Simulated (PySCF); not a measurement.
Runs of PySCF 2.14.0 on C2O2H4. The cell holds a molecule in a box, 8 atoms: a = 12.000 Å, b = 13.000 Å, c = 11.000 Å, α = 90.00°, β = 90.00°, γ = 90.00°. 

```csv
task,level,three-body dispersion term,conv_tol,frozen core bands,exxdiv,gap on the mesh (eV)
atomic charges,BP86+D3,no,1e-07 Ha,-,-,5.56
excitation energies (Tamm-Dancoff),PBE0,-,1e-08 Ha,4,ewald,8.45
atomic charges,OLYP+D4,yes,1e-07 Ha,-,-,(a)
atomic charges,LDA,-,1e-07 Ha,-,-,5.48
```

Alike in all rows: potentials or basis def2-svp (all-electron); no spin polarisation; cell as given; k mesh 1 × 1 × 1; smearing fixed.

Fill in the values left out.

(a) 5.59.

Caveats: this is a molecule in a periodic box at the Γ point, so its band gap is the HOMO-LUMO gap; the basis of atomic orbitals isn't converged, which shifts pressures, moduli and gaps; the basis is small and the box finite, so much correlation energy is missing and levels can be off by tenths of an eV (some runs); the iterative solver can pass over a root and still report convergence (some runs).

Time and hardware: 4 timed runs behind this (inputs of 8 atoms) took 11 to 80 s of wall time each, on 2 threads of Intel Xeon at 2.7 GHz. The hosts were shared with other jobs.
